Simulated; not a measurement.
**Hg2TeSe: how the settings move a single-point run**

Aim: see which settings change the result for Hg2TeSe, by how much, and at what cost. The cell is built on a prototype (ordering on zincblende) and needn't be the phase found in nature.

Method: reference: DFT, PBE, plane waves, PAW.

2 further runs of the same task are left out: 2 that didn't finish.

## (1) The starting structure

The structure is tetragonal, space group P-4m2 (No. 115). The conventional cell has a = 4.522 Å, b = 4.522 Å, c = 6.356 Å, α = 90.00°, β = 90.00°, γ = 90.00°. Se (site symmetry -4m2) is surrounded by 4 Hg at 2.71 Å. Hg (site symmetry 2mm) has 2 Se at 2.71 Å and 2 Te at 2.82 Å as nearest neighbours. Te (site symmetry -4m2) has 4 Hg at 2.82 Å as nearest neighbours.

Structure file:

```xyz
4
Lattice="4.5217 0.0000 0.0000 0.0000 4.5217 0.0000 0.0000 0.0000 6.3562" Properties=species:S:1:pos:R:3 pbc="T T T"
Se    0.0000    0.0000    0.0000
Hg    0.0000    2.2609    4.8654
Te    2.2609    2.2609    3.1781
Hg    2.2609    0.0000    1.4908
```

## (2) Reference

Input file input.yaml:

```yaml
crystal:
  lattice:
    - [4.5217161779, 0.0, 0.0]
    - [0.0, 4.5217161779, 0.0]
    - [0.0, 0.0, 6.3561645531]
  atoms:
    - { symbol: Se, position: [0.0, 0.0, 0.0] }
    - { symbol: Hg, position: [0.0, 0.5, 0.765458286] }
    - { symbol: Te, position: [0.5, 0.5, 0.5] }
    - { symbol: Hg, position: [0.5, 0.0, 0.234541714] }
kpoints:
  mp_grid: { grid: [4, 4, 4] }
hamiltonian:
  xc: pbe
scf:
  occupations: { method: fermi_dirac, width: 0.02 }
  n_extra_bands: 5
output:
  forces: true
  stress: true
  eigenvalues: true
  write_density: true
  write_potential: true
  elf: true
  volumetric_format: npy
```

Command:

```console
$ dft run input.yaml --threads 4 --pin off --max-ram 3686MiB --backend cpu --events-out ev --progress --plain --runs-dir out
```

The log of the run (excerpt; [...] marks lines left out):

```text
Warning: RAYON_NUM_THREADS=4 ignored (pool sized by the plan → 4); use --threads N
scf.n_extra_bands = 5 over 36 filled bands (N_el = 72.0): the run solves 41 bands
[...]
Pseudopotentials: kind: paw
Pseudopotential: Se, paw, valence charge 16, recommended cutoff 420 eV (normal), Se.paw
Pseudopotential: Hg, paw, valence charge 20, recommended cutoff 420 eV (normal), Hg.paw
Pseudopotential: Te, paw, valence charge 16, recommended cutoff 420 eV (normal), Te.paw
Functional definition: PBE
[...]
Crystal: 4 atoms, lattice volume = 129.958 Å³
Basis set: ecut = 420 eV, 2509 PW (Γ), exchange–correlation on 64×64×90 points (8 copies of the dense FFT grid, shifted against one another)
Bands: 41, of which v1, the nominal top of the filled ones, is band 36 counted from 1 (35 counted from 0)
Symmetry: 8 space group operations
Space group: P-4m2 (ITA 115), of the structure as read, at distance tolerance 5.1e-5 Å
k-points: 18 of 64 (time reversal used)
[...]
SCF iter   1: F=—  HF=-40076.594864 eV  |F-HF|=—  |Δ(HF+E_count)|=         —  Δρ=1.27e-3  dr2=4.56e-3  ethr=1.77e-3  ⟨swp⟩=7.1  Hψ=2770  notcnv=0
[...]
SCF iter   6: F=-40076.595956 eV  HF=-40076.595956 eV  |F-HF|=1.33e-8  |Δ(HF+E_count)|=   4.52e-8  Δρ=2.69e-6  dr2=6.84e-9  ethr=1.39e-10  ⟨swp⟩=13.1  Hψ=5664  notcnv=0
[...]
SCF converged after 6 iterations
Free energy (F): -40076.595956 eV
[...]
E sigma→0 (E₀):  -40076.595440 eV
Entropy (-TS):   -0.001033 eV (-0.258 meV/atom)
Fermi energy:    8.039868 eV
[...]
--- Forces (eV/Å), atoms counted from 1 ---
  atom   1  Se     0.00000000    -0.00000000    -0.00000000
  atom   2  Hg    -0.00000000     0.00000000     0.00049658
  atom   3  Te     0.00000000    -0.00000000    -0.00000000
  atom   4  Hg    -0.00000000     0.00000000    -0.00049658
[...]
--- Stress (GPa, compression-positive) ---
        1.677183       0.000000       0.000000
        0.000000       1.677183      -0.000000
        0.000000      -0.000000       1.484524
  P = ⅓ Tr σ = 1.6130 GPa (16.130 kbar)
--- Band table (eV; the first three rows and the last of 18) ---
[...]
```

It took 3.8 s on 4 threads of Arm Neoverse V1, shared host; peak memory 0.47 GiB.

## (3) Changed: mp_grid.shift [0, 0, 0.5]

Edit input.yaml of step 2 so:

```diff
@@ -11,3 +11,3 @@
 kpoints:
-  mp_grid: { grid: [4, 4, 4] }
+  mp_grid: { grid: [4, 4, 4], shift: [0, 0, 0.5] }
 hamiltonian:
@@ -21,5 +21 @@
   eigenvalues: true
-  write_density: true
-  write_potential: true
-  elf: true
-  volumetric_format: npy
```

Command:

```console
$ dft run input.yaml --threads 4 --pin off --max-ram 3686MiB --backend cpu --events-out ev --progress --plain --runs-dir out
```

The log of the run (excerpt; [...] marks lines left out):

```text
Warning: RAYON_NUM_THREADS=4 ignored (pool sized by the plan → 4); use --threads N
scf.n_extra_bands = 5 over 36 filled bands (N_el = 72.0): the run solves 41 bands
[...]
[... 5 set-up lines as earlier in the session ...]
[...]
Crystal: 4 atoms, lattice volume = 129.958 Å³
Basis set: ecut = 420 eV, 2509 PW (Γ), exchange–correlation on 64×64×90 points (8 copies of the dense FFT grid, shifted against one another)
Bands: 41, of which v1, the nominal top of the filled ones, is band 36 counted from 1 (35 counted from 0)
[... 2 set-up lines as earlier in the session ...]
k-points: 12 of 64 (time reversal used)
[...]
SCF iter   1: F=—  HF=-40076.601912 eV  |F-HF|=—  |Δ(HF+E_count)|=         —  Δρ=1.62e-3  dr2=6.91e-3  ethr=1.77e-3  ⟨swp⟩=6.8  Hψ=1839  notcnv=0
[...]
SCF iter   7: F=-40076.602286 eV  HF=-40076.602286 eV  |F-HF|=2.20e-8  |Δ(HF+E_count)|=   3.75e-7  Δρ=4.04e-6  dr2=2.65e-8  ethr=1.39e-10  ⟨swp⟩=9.5  Hψ=2095  notcnv=0
[...]
SCF converged after 7 iterations
Free energy (F): -40076.602286 eV
[...]
E sigma→0 (E₀):  -40076.602285 eV
Entropy (-TS):   -0.000001 eV (-0.000 meV/atom)
Fermi energy:    8.154970 eV
[...]
--- Forces (eV/Å), atoms counted from 1 ---
  atom   1  Se     0.00000000    -0.00000000    -0.00000000
  atom   2  Hg    -0.00000000     0.00000000    -0.00459409
  atom   3  Te     0.00000000    -0.00000000    -0.00000000
  atom   4  Hg    -0.00000000     0.00000000     0.00459409
[...]
--- Stress (GPa, compression-positive) ---
        1.704288       0.000000       0.000000
        0.000000       1.704288      -0.000000
        0.000000      -0.000000       1.337686
  P = ⅓ Tr σ = 1.5821 GPa (15.821 kbar)
--- Band table (eV; the first three rows and the last of 12) ---
[...]
```

Wall time 2.3 s (4 threads of Arm Neoverse V1, shared host); peak memory 0.43 GiB.

Changing the k-point mesh moves the energy by -1.6 meV/atom, and a gap of 0.42 eV opens on the mesh. The energy is not variational in the mesh, so the sign tells nothing. A gap read on a mesh depends on which points the mesh holds, and a coarse mesh shifts the density too.

## (4) Changed: mixing.ndim 1

Edit input.yaml of step 2 so:

```diff
@@ -17,2 +17,4 @@
   n_extra_bands: 5
+  mixing: { ndim: 1 }
+  max_iter: 85
 output:
@@ -21,5 +23 @@
   eigenvalues: true
-  write_density: true
-  write_potential: true
-  elf: true
-  volumetric_format: npy
```

Command:

```console
$ dft run input.yaml --threads 4 --pin off --max-ram 3686MiB --backend cpu --events-out ev --progress --plain --runs-dir out
```

The log of the run (excerpt; [...] marks lines left out):

```text
Warning: RAYON_NUM_THREADS=4 ignored (pool sized by the plan → 4); use --threads N
scf.n_extra_bands = 5 over 36 filled bands (N_el = 72.0): the run solves 41 bands
[...]
[... 5 set-up lines as earlier in the session ...]
[...]
Crystal: 4 atoms, lattice volume = 129.958 Å³
Basis set: ecut = 420 eV, 2509 PW (Γ), exchange–correlation on 64×64×90 points (8 copies of the dense FFT grid, shifted against one another)
Bands: 41, of which v1, the nominal top of the filled ones, is band 36 counted from 1 (35 counted from 0)
[... 2 set-up lines as earlier in the session ...]
[...]
SCF iter  39: F=-40076.595956 eV  HF=-40076.595956 eV  |F-HF|=1.54e-8  |Δ(HF+E_count)|=  2.91e-11  Δρ=3.72e-6  dr2=1.75e-8  ethr=2.42e-11  ⟨swp⟩=2.7  Hψ=2567  notcnv=0
[...]
SCF converged after 39 iterations
Free energy (F): -40076.595956 eV
[...]
E sigma→0 (E₀):  -40076.595440 eV
Entropy (-TS):   -0.001033 eV (-0.258 meV/atom)
Fermi energy:    8.039881 eV
[...]
--- Forces (eV/Å), atoms counted from 1 ---
  atom   1  Se     0.00000000    -0.00000000    -0.00000000
  atom   2  Hg    -0.00000000     0.00000000     0.00050951
  atom   3  Te     0.00000000    -0.00000000    -0.00000000
  atom   4  Hg    -0.00000000     0.00000000    -0.00050951
[...]
--- Stress (GPa, compression-positive) ---
        1.677158       0.000000       0.000000
        0.000000       1.677158      -0.000000
        0.000000      -0.000000       1.484516
  P = ⅓ Tr σ = 1.6129 GPa (16.129 kbar)
--- Band table (eV; the first three rows and the last of 18) ---
[...]
```

It took 32 s on 4 threads of Arm Neoverse V1, shared host; peak memory 0.57 GiB.

The changed mixing doesn't alter the result here (within 0.5 meV/atom).

## (5) A run with other settings

Edit input.yaml of step 2 so:

```diff
@@ -15,3 +15,3 @@
 scf:
-  occupations: { method: fermi_dirac, width: 0.02 }
+  occupations: { method: fixed }
   n_extra_bands: 5
@@ -21,5 +21 @@
   eigenvalues: true
-  write_density: true
-  write_potential: true
-  elf: true
-  volumetric_format: npy
```

Command:

```console
$ dft run input.yaml --threads 4 --pin off --max-ram 3686MiB --backend cpu --events-out ev --progress --plain --runs-dir out
```

The log of the run (excerpt; [...] marks lines left out):

```text
Warning: RAYON_NUM_THREADS=4 ignored (pool sized by the plan → 4); use --threads N
scf.n_extra_bands = 5 over 36 filled bands (N_el = 72.0): the run solves 41 bands
[...]
[... 5 set-up lines as earlier in the session ...]
[...]
Crystal: 4 atoms, lattice volume = 129.958 Å³
Basis set: ecut = 420 eV, 2509 PW (Γ), exchange–correlation on 64×64×90 points (8 copies of the dense FFT grid, shifted against one another)
Bands: 41, of which v1, the nominal top of the filled ones, is band 36 counted from 1 (35 counted from 0)
[... 2 set-up lines as earlier in the session ...]
k-points: 18 of 64 (time reversal used)
[...]
SCF iter   1: F=—  HF=-40076.593942 eV  |F-HF|=—  |Δ(HF+E_count)|=         —  Δρ=1.24e-3  dr2=4.41e-3  ethr=1.77e-3  ⟨swp⟩=5.0  Hψ=2304  notcnv=0  defer=52
[...]
SCF iter   7: F=-40076.595035 eV  HF=-40076.595035 eV  |F-HF|=1.99e-8  |Δ(HF+E_count)|=   2.70e-7  Δρ=4.19e-6  dr2=2.69e-8  ethr=1.39e-10  ⟨swp⟩=11.3  Hψ=3491  notcnv=0
WARN: a fill by count may have filled part of one level: at k-index 0 the highest filled band, 8.036456 eV, and the lowest empty band, 8.036456 eV, stand 8.882e-15 eV apart, within the solve's uncertainty, 3.162e-4 eV. If they are one level, whatever splits it, however little, can move [...]
SCF converged after 7 iterations
Free energy (F): -40076.595035 eV
[...]
E sigma→0 (E₀):  -40076.595035 eV
Fermi energy:    8.036456 eV
[...]
--- Forces (eV/Å), atoms counted from 1 ---
  atom   1  Se     0.00000000    -0.00000000    -0.00000000
  atom   2  Hg    -0.00000000     0.00000000     0.00082135
  atom   3  Te     0.00000000    -0.00000000    -0.00000000
  atom   4  Hg    -0.00000000     0.00000000    -0.00082135
[...]
--- Stress (GPa, compression-positive) ---
        1.672252       0.000000       0.000000
        0.000000       1.672252      -0.000000
        0.000000      -0.000000       1.494016
  P = ⅓ Tr σ = 1.6128 GPa (16.128 kbar)
--- Band table (eV; the first three rows and the last of 18) ---
[...]
```

It took 3.4 s on 4 threads of Arm Neoverse V1, shared host; peak memory 0.46 GiB.

## (6) A look at that input

The program finished normally, with warnings (unresolved pair at count). Its log warns: «a fill by count may have filled part of one level: at k-index 0 the highest filled band, 8.036456 eV, and the lowest empty band, 8.036456 eV, stand 8.882e-15 eV apart ...»

The suspect setting: scf.occupations.method is fixed; scf.occupations.width is missing. What could go wrong: fixed occupations where they can't hold. The run converged, but that does not make its result sound.

The way back: set scf.occupations.method to fermi_dirac and scf.occupations.width to 0.02.

Changing the smearing leaves the energy as it was (+0.1 meV/atom).

## (7) Changing settings: occupations.method methfessel_paxton, occupations.width 0.5

Edit input.yaml of step 2 so:

```diff
@@ -15,3 +15,3 @@
 scf:
-  occupations: { method: fermi_dirac, width: 0.02 }
+  occupations: { method: methfessel_paxton, width: 0.5 }
   n_extra_bands: 5
@@ -21,5 +21 @@
   eigenvalues: true
-  write_density: true
-  write_potential: true
-  elf: true
-  volumetric_format: npy
```

Command:

```console
$ dft run input.yaml --threads 4 --pin off --max-ram 3686MiB --backend cpu --events-out ev --progress --plain --runs-dir out
```

The log of the run (excerpt; [...] marks lines left out):

```text
Warning: RAYON_NUM_THREADS=4 ignored (pool sized by the plan → 4); use --threads N
scf.n_extra_bands = 5 over 36 filled bands (N_el = 72.0): the run solves 41 bands
[...]
[... 5 set-up lines as earlier in the session ...]
[...]
Crystal: 4 atoms, lattice volume = 129.958 Å³
Basis set: ecut = 420 eV, 2509 PW (Γ), exchange–correlation on 64×64×90 points (8 copies of the dense FFT grid, shifted against one another)
Bands: 41, of which v1, the nominal top of the filled ones, is band 36 counted from 1 (35 counted from 0)
[... 2 set-up lines as earlier in the session ...]
[...]
Free energy (F): -40076.585837 eV
[...]
E sigma→0 (E₀):  -40076.594614 eV
Entropy (-TS):   0.035106 eV (8.776 meV/atom)
Fermi energy:    8.075641 eV
Step filling:    the computed levels leave a gap of 0.0000 eV = 0.0 smearing widths at the electron count; against every level under it full and every level over it empty, smearing changes F+E_penalty+E_count by +9.222 meV and its σ→0 estimate by +0.446 meV
[...]
--- Forces (eV/Å), atoms counted from 1 ---
  atom   1  Se     0.00000000    -0.00000000    -0.00000000
  atom   2  Hg    -0.00000000     0.00000000    -0.00925815
  atom   3  Te     0.00000000    -0.00000000    -0.00000000
  atom   4  Hg    -0.00000000     0.00000000     0.00925815
[...]
--- Stress (GPa, compression-positive) ---
        1.624239       0.000000       0.000000
        0.000000       1.624239      -0.000000
        0.000000      -0.000000       1.429057
  P = ⅓ Tr σ = 1.5592 GPa (15.592 kbar)
--- Band table (eV; the first three rows and the last of 18) ---
[...]
```

Wall time 2.9 s (4 threads of Arm Neoverse V1, shared host); peak memory 0.44 GiB.

Changing the smearing hardly moves the energy: +0.2 meV/atom.

## (8) Comparison

| run | ending | energy change | pressure (GPa) | gap (eV) | force (eV/Å) | cycles | time |
| --- | --- | --- | --- | --- | --- | --- | --- |
| reference | converged | 0 | 1.6 | 0.00 | 0.00 | 6 | 3.8 s |
| 1: mp_grid.shift [0, 0, 0.5] | converged | -1.6 meV/atom | 1.6 | 0.42 | 0.00 | 7 | 2.3 s |
| 2: mixing.ndim 1 | converged | 0.0 meV/atom | 1.6 | 0.00 | 0.00 | 39 | 32 s |
| 3: occupations.method fixed, width left out | converged | +0.1 meV/atom (σ→0) | 1.6 | 0.00 | 0.00 | 7 | 3.4 s |
| 4: occupations.method methfessel_paxton, occupations.width 0.5 | converged | +0.2 meV/atom (σ→0) | 1.6 | 0.00 | 0.01 | 7 | 2.9 s |

Times don't compare one to one where runs were asked for different outputs or read a saved state (see the inputs); cycles may leave out searches for a lower state.

Residual by cycle in the longest SCF loop of each run; runs are numbered as in the table. The quantity is the density residual dr2, in eV.

| cycle | reference | run 1 | run 2 | run 3 | run 4 |
| --- | --- | --- | --- | --- | --- |
| 1 | 0.00456 | 0.00691 | 0.00456 | 0.00441 | 0.00531 |
| 4 | 2.7e-6 | 3.2e-5 | 5.1e-4 | 2.7e-5 | 3.2e-5 |
| 8 | - | - | 0.00176 | - | - |
| 11 | - | - | 0.00627 | - | - |
| 15 | - | - | 0.0376 | - | - |
| 18 | - | - | 0.147 | - | - |
| 22 | - | - | 0.913 | - | - |
| 25 | - | - | 3.46 | - | - |
| 29 | - | - | 17.3 | - | - |
| 32 | - | - | 35.4 | - | - |
| 36 | - | - | 3.2e-6 | - | - |
| 39 | - | - | 1.8e-8 | - | - |

What this shows: Semilocal functionals close small gaps, so the missing gap need not be the real solid's. Of the variants the dearest is «mixing.ndim 1» (32 s), the cheapest «mp_grid.shift [0, 0, 0.5]» (2.3 s), on a shared host.
